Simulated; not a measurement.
# TiO (P4/mmm): further runs, part 2 of 2

Earlier steps stand in the parts before.

## Step 3: Relaxation of cell and atoms, PBE, target pressure 2 GPa, at which the enthalpy is minimised

The input, input.yaml:

```yaml
crystal:
  lattice:
    - [3.00939, 0.0, 0.0]
    - [0.0, 3.00939, 0.0]
    - [0.0, 0.0, 3.68042]
  atoms:
    - { symbol: Ti, position: [0.0, 0.0, 0.0] }
    - { symbol: O, position: [0.0, 0.0, 0.5] }
hamiltonian:
  xc: pbe
  pseudopotentials: { kind: paw }
kpoints:
  mp_grid: { grid: [9, 9, 7] }
scf:
  occupations: { method: fermi_dirac, width: 0.05 }
output:
  forces: true
  stress: true
  eigenvalues: true
  write_density: true
  write_potential: true
  elf: true
  volumetric_format: npy
relax:
  f_tol: 0.01
  max_steps: 40
  cell: { stress_tol: 0.05, p_target: 2.0 }
```

Potentials or basis: built-in PAW.

Run with:

```sh
> dft run input.yaml --threads 2 --pin off --max-ram 5632MiB --backend cpu --events-out ev --progress --plain --runs-dir out
```

Standard output:

```text
Warning: RAYON_NUM_THREADS=2 ignored (pool sized by the plan → 2); use --threads N
Engine: dft, aarch64-unknown-linux-gnu
Pseudopotentials: kind: paw
Pseudopotential: Ti, paw, valence charge 12, recommended cutoff 420 eV (normal), Ti.paw
Pseudopotential: O, paw, valence charge 6, recommended cutoff 420 eV (normal), O.paw
Functional definition: PBE
  parameter kappa = 0.804
  parameter beta = 0.06672455060314922
  exchange = pbe_x(kappa = kappa, mu = beta*pi^2/3)
  correlation = pbe_c(beta = beta)
Crystal: 2 atoms, lattice volume = 33.331 Å³
Basis set: ecut = 420 eV, 629 PW (Γ), exchange–correlation on 48×48×50 points (8 copies of the dense FFT grid, shifted against one another)
Bands: 13, of which v1, the nominal top of the filled ones, is band 9 counted from 1 (8 counted from 0)
Symmetry: 16 space group operations
Space group: P4/mmm (ITA 123), of the structure as read, at distance tolerance 3.2e-5 Å
k-points: 60 of 567
Non-local potential: Ti, projectors of the file, l = 0: 3, l = 1: 2, l = 2: 3, l = 3: 1
Non-local potential: O, projectors of the file, l = 0: 2, l = 1: 2, l = 2: 1
PAW form: soft (Blöchl's): semilocal exchange-correlation on the pseudo side does not see the compensation charge
PAW one-centre angular grid: Ti, 590 points (default); XC on 64 Gauss nodes
PAW one-centre angular grid: O, 110 points (default); XC on 64 Gauss nodes
Initial density: superposition of atomic densities (neutral atoms: chi_scale 0, normalization atom), corrected by the library's trained network
Initial wavefunctions: pseudopotential atomic-orbital guess
Functional: x = pbe(κ = 0.804, μ = 0.2195149727645171), c = pbe(β = 0.06672455060314922)
SCF iter   1: F=—  HF=-3067.625487 eV  |F-HF|=—  |Δ(HF+E_count)|=         —  Δρ=1.06e-2  dr2=4.40e-2  ethr=1.77e-3  ⟨swp⟩=4.3  Hψ=3845  notcnv=0
preconditioner: auto → LDOS  [metal: Δε(μ)=0.080 eV  Ē_g=8.143 eV  σ=0.050 eV  W_gap=0.37  n_scr=6 (ndim 8)  ℏωp=20.3 eV  f_vac=0.022  D(μ)=1.36/eV (n_scr^D=14)  β→1.0]
SCF iter   2: F=—  HF=-3067.624290 eV  |F-HF|=—  |Δ(HF+E_count)|=   1.20e-3  Δρ=1.40e-2  dr2=6.49e-2  ethr=2.44e-4  ⟨swp⟩=2.6  Hψ=1888  notcnv=0
SCF iter   3: F=—  HF=-3067.614590 eV  |F-HF|=—  |Δ(HF+E_count)|=   9.70e-3  Δρ=4.34e-3  dr2=6.31e-3  ethr=2.44e-4  ⟨swp⟩=2.0  Hψ=1320  notcnv=0
SCF iter   4: F=—  HF=-3067.613616 eV  |F-HF|=—  |Δ(HF+E_count)|=   9.74e-4  Δρ=8.23e-4  dr2=2.45e-4  ethr=3.51e-5  ⟨swp⟩=1.1  Hψ=1213  notcnv=0
SCF iter   5: F=—  HF=-3067.613661 eV  |F-HF|=—  |Δ(HF+E_count)|=   4.46e-5  Δρ=1.74e-4  dr2=8.72e-6  ethr=1.36e-6  ⟨swp⟩=2.1  Hψ=951  notcnv=0
SCF iter   6: F=—  HF=-3067.613552 eV  |F-HF|=—  |Δ(HF+E_count)|=   1.10e-4  Δρ=6.16e-5  dr2=6.31e-7  ethr=4.85e-8  ⟨swp⟩=2.0  Hψ=1257  notcnv=0
SCF iter   7: F=-3067.613552 eV  HF=-3067.613552 eV  |F-HF|=3.46e-8  |Δ(HF+E_count)|=   2.66e-7  Δρ=1.81e-5  dr2=6.54e-8  ethr=5.56e-10  ⟨swp⟩=8.9  Hψ=5338  notcnv=0
SCF 1 converged in 7 iterations: F = -3067.613552 eV  dr2 = 6.54e-8
relax step   1: F+E_penalty+E_count = -3067.61355184 eV  Δ(F+E_penalty+E_count) = +0.000e0 eV  max|allowed force component| = 1.318e-29 eV/Å  Δτ_max = 0.0000 Å  P = +0.126 GPa  Ω = 33.331 Å³  (7 SCF iters, dr2 threshold 1.00e-7 eV, accepted)
Crystal: 2 atoms, lattice volume = 31.542 Å³
Basis set: ecut = 420 eV, 617 PW (Γ), exchange–correlation on 48×48×50 points (8 copies of the dense FFT grid, shifted against one another)
Initial density: handed on by an earlier stage of this run
Initial wavefunctions: those handed on with the density
iter 1 solved again at ethr=9.28e-5 eV; its pass at ethr=3.10e-3 eV (dr2=1.67e-2 eV) is discarded
SCF iter   1: F=—  HF=-3067.600210 eV  |F-HF|=—  |Δ(HF+E_count)|=         —  Δρ=5.72e-3  dr2=1.65e-2  ethr=9.28e-5  ⟨swp⟩=1.0  Hψ=5048  notcnv=0
[... 55 lines left out ...]
SCF iter   4: F=—  HF=-3067.606313 eV  |F-HF|=—  |Δ(HF+E_count)|=   1.96e-7  Δρ=1.43e-5  dr2=8.14e-8  ethr=1.12e-8  ⟨swp⟩=2.0  Hψ=871  notcnv=0
SCF iter   5: F=-3067.606313 eV  HF=-3067.606313 eV  |F-HF|=2.44e-9  |Δ(HF+E_count)|=   2.89e-8  Δρ=3.36e-6  dr2=2.27e-9  ethr=2.41e-10  ⟨swp⟩=7.1  Hψ=3780  notcnv=0
SCF 7 converged in 5 iterations: F = -3067.606313 eV  dr2 = 2.27e-9
relax step   7: F+E_penalty+E_count = -3067.60631307 eV  Δ(F+E_penalty+E_count) = +6.602e-4 eV  max|allowed force component| = 2.465e-32 eV/Å  Δτ_max = 0.0000 Å  P = +2.000 GPa  Ω = 32.225 Å³  energy of the carried Pulay correction = +1.524e-4 eV  (5 SCF iters, dr2 threshold 4.34e-8 eV, accepted)
iter 1 solved again at ethr=7.53e-8 eV; its pass at ethr=3.10e-3 eV (dr2=1.35e-5 eV) is discarded
SCF iter   1: F=—  HF=-3067.606275 eV  |F-HF|=—  |Δ(HF+E_count)|=         —  Δρ=3.00e-5  dr2=7.30e-8  ethr=7.53e-8  ⟨swp⟩=2.9  Hψ=5764  notcnv=0
preconditioner: auto → LDOS  [metal: Δε(μ)=0.120 eV  Ē_g=8.091 eV  σ=0.050 eV  W_gap=0.44  n_scr=6 (ndim 8)  ℏωp=20.7 eV  f_vac=0.020  D(μ)=1.62/eV (n_scr^D=18)  β→1.0]
SCF iter   2: F=—  HF=-3067.606157 eV  |F-HF|=—  |Δ(HF+E_count)|=   1.18e-4  Δρ=2.80e-5  dr2=1.22e-7  ethr=4.05e-10  ⟨swp⟩=3.2  Hψ=1546  notcnv=0
SCF iter   3: F=—  HF=-3067.606157 eV  |F-HF|=—  |Δ(HF+E_count)|=   7.45e-9  Δρ=1.31e-5  dr2=1.25e-8  ethr=4.05e-10  ⟨swp⟩=2.5  Hψ=1165  notcnv=0
SCF iter   4: F=—  HF=-3067.606157 eV  |F-HF|=—  |Δ(HF+E_count)|=   3.05e-9  Δρ=8.08e-6  dr2=8.44e-9  ethr=6.94e-11  ⟨swp⟩=2.0  Hψ=1011  notcnv=0
SCF iter   5: F=—  HF=-3067.606157 eV  |F-HF|=—  |Δ(HF+E_count)|=   1.17e-9  Δρ=1.83e-6  dr2=4.36e-10  ethr=4.69e-11  ⟨swp⟩=2.6  Hψ=1208  notcnv=0
SCF iter   6: F=—  HF=-3067.606157 eV  |F-HF|=—  |Δ(HF+E_count)|=  1.55e-11  Δρ=5.97e-7  dr2=3.96e-11  ethr=2.42e-12  ⟨swp⟩=2.8  Hψ=1167  notcnv=0
SCF iter   7: F=-3067.606157 eV  HF=-3067.606157 eV  |F-HF|=0.00e0  |Δ(HF+E_count)|=  1.00e-11  Δρ=1.80e-7  dr2=2.90e-12  ethr=1.00e-12  ⟨swp⟩=5.0  Hψ=2848  notcnv=0
SCF 8 converged in 7 iterations: F = -3067.606157 eV  dr2 = 2.90e-12
relax step   8: F+E_penalty+E_count = -3067.60615697 eV  Δ(F+E_penalty+E_count) = +1.561e-4 eV  max|allowed force component| = 1.001e-32 eV/Å  Δτ_max = 0.0000 Å  P = +1.995 GPa  Ω = 32.225 Å³  stress off target by 1.01e-2 GPa  SCF on the basis re-selected at this cell (its energy is not comparable with the rows above)  (7 SCF iters)
basis re-selected at this cell: Δ(F+E_penalty+E_count) = +1.561e-4 eV, ΔP = -0.005 GPa vs the last step (what re-selecting the basis moved, of the pressure what is left beyond the Pulay correction that the steps carried, after the strain that the cell walked since its last selection, with what the two solves' SCF thresholds leave and, on support functions, any second-order correction that the steps lacked; it is no measure of the basis error at this ecutwfc). This SCF's stress stands 1.01e-2 GPa from its target on what of the cell is left free (relax.cell.stress_tol is 5.00e-2 GPa) and its largest allowed force component is 1.00e-32 eV/Å (relax.f_tol is 1.00e-2 eV/Å): within both
SCF converged after 7 iterations
Free energy (F): -3067.606157 eV
Harris-Foulkes:  -3067.606157 eV  (|F-HF|=0.00e0)
Internal energy: -3067.592689 eV  (E = F + TS)
E sigma→0 (E₀):  -3067.599423 eV
Entropy (-TS):   -0.013468 eV (-6.734 meV/atom)
Fermi energy:    7.473051 eV
--- Per-component energies (eV) ---
  E_band       = -237.711016
  E_kinetic    = 445.752557
  E_local      = -1472.342188  (includes V_loc(G=0)·N_el)
  E_nonlocal   = 55.117225
  E_hartree    = 576.814017
  E_xc         = -170.013069
  E_vxc        = -214.371868  (∫ρ·V_xc dr)
  E_paw        = -1204.987135  (= ΣΔE_a)
  E_vpaw       = -205.497251  (= ΣTr[D̂ρ^β])
  E_aug_tail   = 0.002489  (compensation charges beyond the density's cutoff)
  E_ewald      = -1297.936584
  E_smearing   = -0.013468  (= −TS)
  E_closure    = 0.000000  (closes the sum)
  Σ components = -3067.606157   (vs F -3067.606157, Δ=0.00e0)
--- Forces (eV/Å), atoms counted from 1 ---
  atom   1  Ti    -0.00000000    -0.00000000     0.00000000
  atom   2  O      0.00000000    -0.00000000     0.00000000
  max |Σ_I F_I| component: 2.93e-32 eV/Å
--- Stress (GPa, compression-positive) ---
        1.989924       0.000000      -0.000000
        0.000000       1.989924      -0.000000
       -0.000000      -0.000000       2.005525
  P = ⅓ Tr σ = 1.9951 GPa (19.951 kbar)
--- Band table (eV; the first three rows and the last of 60) ---
  k-point 0: bands = ["-49.5719", "-25.9101", "-25.6813", "-25.6813", "-10.8568", "4.7273", "4.7922", "5.7242", "5.7242", "6.8948", "9.5677", "9.5677", "10.0312"]
  k-point 1: bands = ["-49.5713", "-25.9400", "-25.6802", "-25.6802", "-10.6512", "4.0407", "4.8097", "5.4668", "5.4668", "6.9152", "9.9786", "9.9786", "10.0345"]
  k-point 2: bands = ["-49.5699", "-26.0062", "-25.6779", "-25.6779", "-10.1541", "2.5848", "5.0070", "5.0070", "5.0075", "6.9616", "10.0421", "10.8069", "10.8069"]
  k-point 59: bands = ["-49.5083", "-25.9896", "-25.9180", "-25.9173", "-9.1730", "1.9252", "3.0586", "3.0861", "6.6827", "10.4129", "10.8644", "10.9084", "12.8480"]
--- Relaxed structure (6 steps of the walk, 6 accepted, 2 SCFs on fresh bases) ---
  F+E_penalty+E_count = -3067.60615697 eV   max|allowed force component| = 1.001e-32 eV/Å   (the final SCF, on the basis selected at the relaxed cell)
  cell:  # Å, volume = 32.2248 Å³
    - [2.96245595957577, -1.0805679941760898e-33, -9.004733284800748e-34]
    - [-1.8009466569601495e-33, 2.96245595957577, -1.2606626598721046e-33]
    - [-8.810077916400696e-34, -1.541763635370122e-33, 3.671862240068836]
  atoms:
    - { symbol: Ti, position: [-5.29724184591444e-35, 5.3904020553492795e-37, 2.0441047068711297e-37] }
    - { symbol: O, position: [5.297241845914438e-35, -5.390402055348964e-37, 0.5000000000000001] }
```

v_z.tsv:

```text
# z_ang	v_es[eV]	v_tot[eV]
# format = dft-planar-average/11
# xc	pbe
# density_cutoff_ev	1680
# datasets	Ti=:simpson_from_first_knot:soft	O=:simpson_from_first_knot:soft
# lattice	2.962455960	-0.000000000	-0.000000000
# lattice	-0.000000000	2.962455960	-0.000000000
# lattice	-0.000000000	-0.000000000	3.671862240
# sites	2
# site	22	-0.000000000	0.000000000	0.000000000
# site	8	-0.000000000	-0.000000000	1.835931120
0.000000	-3.340008e0	-1.537570e1
0.146874	-3.027139e0	-1.487648e1
0.293749	-2.073781e0	-1.337707e1
0.440623	-4.119021e-1	-1.083086e1
0.587498	1.877017e0	-7.464715e0
0.734372	4.525886e0	-3.881667e0
[... 17 lines left out ...]
3.378113	-2.073781e0	-1.337707e1
3.524988	-3.027139e0	-1.487648e1
```

Wall time 8.8 s (2 threads of Arm Neoverse V1, shared host); peak memory 0.32 GiB.

Results:

```yaml
Free_energy: -3067.6062 eV
Relaxed_volume: 16.11 Å³/atom
Relaxed_cell: a = 2.962 Å, b = 2.962 Å, c = 3.672 Å, α = 90.00°, β = 90.00°, γ = 90.00°
Space_group_after_relaxing_to_0.05_Å: P4/mmm (No. 123)
Energy_change_on_relaxing_the_enthalpy_is_what_falls: +3.7 meV/atom
Ionic_steps: 8
Pressure_after_relaxing: 2.0 GPa
Band_gap_on_the_k_mesh: none (metal or under the smearing width)
```

The path:
```tsv
step	energy change (eV)	largest force (eV/Å)	volume (Å³)
1	0.0000	0.0000	33.33
2	0.0161	0.0000	31.54
3	0.0042	0.0000	32.34
4	0.0046	0.0000	32.30
5	0.0046	0.0000	32.29
6	0.0066	0.0000	32.29
7	0.0072	0.0000	32.22
8	0.0074	0.0000	32.22
```

Final structure:
```cif
data_structure
_symmetry_space_group_name_H-M 'P 1'
_symmetry_Int_Tables_number 1
_cell_length_a 2.9625
_cell_length_b 2.9625
_cell_length_c 3.6719
_cell_angle_alpha 90.000
_cell_angle_beta 90.000
_cell_angle_gamma 90.000
_cell_volume 32.22
loop_
_atom_site_label
_atom_site_type_symbol
_atom_site_fract_x
_atom_site_fract_y
_atom_site_fract_z
_atom_site_occupancy
Ti1 Ti 0.00000 0.00000 0.00000 1
O1 O 0.00000 0.00000 0.50000 1
```

Caveat: the plane-wave basis is chosen anew once the cell has moved, so the energies of steps on either side of that aren't comparable; the pressure holds a Pulay correction of +0.4 GPa for the finite cutoff; semilocal functionals often make such compounds metallic where correlation or magnetic order opens a gap, which also shifts bond lengths.

## Step 4: Relaxation of cell and atoms, PBE, target pressure 5 GPa, at which the enthalpy is minimised

Changes to input.yaml since step 3:

```diff
@@ -26,2 +26,2 @@
   max_steps: 40
-  cell: { stress_tol: 0.05, p_target: 2.0 }
+  cell: { stress_tol: 0.05, p_target: 5.0 }
```

Run with:

```sh
> dft run input.yaml --threads 2 --pin off --max-ram 5632MiB --backend cpu --events-out ev --progress --plain --runs-dir out
```

Run time: 8.9 s. Hardware: 2 threads of Arm Neoverse V1, shared host; peak memory 0.32 GiB.

Results (log left out):

```
Free energy                                            : -3067.5747 eV
Relaxed volume                                         : 15.38 Å³/atom
Relaxed cell                                           : a = 2.898 Å, b = 2.898 Å, c = 3.661 Å, α = 90.00°, β = 90.00°, γ = 90.00°
Space group after relaxing (to 0.05 Å)                 : P4/mmm (No. 123)
Energy change on relaxing (the enthalpy is what falls) : +19.4 meV/atom
Ionic steps                                            : 8
Pressure after relaxing                                : 5.0 GPa
Band gap on the k mesh                                 : none (metal or under the smearing width)
```

Step by step:
| step | energy change (eV) | largest force (eV/Å) | volume (Å³) |
| --- | --- | --- | --- |
| 1 | 0.0000 | 0.0000 | 33.33 |
| 2 | 0.0616 | 0.0000 | 30.04 |
| 3 | 0.0287 | 0.0000 | 30.98 |
| 4 | 0.0319 | 0.0000 | 30.86 |
| 5 | 0.0322 | 0.0000 | 30.85 |
| 6 | 0.0357 | 0.0000 | 30.85 |
| 7 | 0.0386 | 0.0000 | 30.75 |
| 8 | 0.0389 | 0.0000 | 30.75 |

Final structure:
```xyz
2
Lattice="2.8984 0.0000 0.0000 0.0000 2.8984 0.0000 0.0000 0.0000 3.6605" Properties=species:S:1:pos:R:3 pbc="T T T"
Ti    0.0000    0.0000    0.0000
O     0.0000    0.0000    1.8303
```

Levels at points of the mesh, in eV from the Fermi level:
```csv
k point,band 7,band 8,band 9,band 10,band 11,band 12
"(0.00, 0.00, 0.00)",-2.63,-1.60,-1.60,-0.62,2.27,2.27
```

Caveat: the plane-wave basis is chosen anew once the cell has moved, so the energies of steps on either side of that aren't comparable; the pressure holds a Pulay correction of +0.4 GPa for the finite cutoff; semilocal functionals often make such compounds metallic where correlation or magnetic order opens a gap, which also shifts bond lengths.

## Step 5: Summary

| cell | target pressure (GPa) | gap on the mesh (eV) | pressure (GPa) |
| --- | --- | --- | --- |
| relaxed | - | none | 0.0 |
| relaxed to 2 GPa | 2 | none | 2.0 |
| relaxed to 5 GPa | 5 | none | 5.0 |

Alike in all rows: task relaxation of cell and atoms; level PBE; potentials or basis built-in PAW; no spin polarisation; k mesh 9 × 9 × 7; cutoff (eV) 420; smearing fermi-dirac 0.05 eV.

Caveats: the plane-wave basis is chosen anew once the cell has moved, so the energies of steps on either side of that aren't comparable; semilocal functionals often make such compounds metallic where correlation or magnetic order opens a gap, which also shifts bond lengths.

Absolute energies hang on the potentials; compare differences alone.
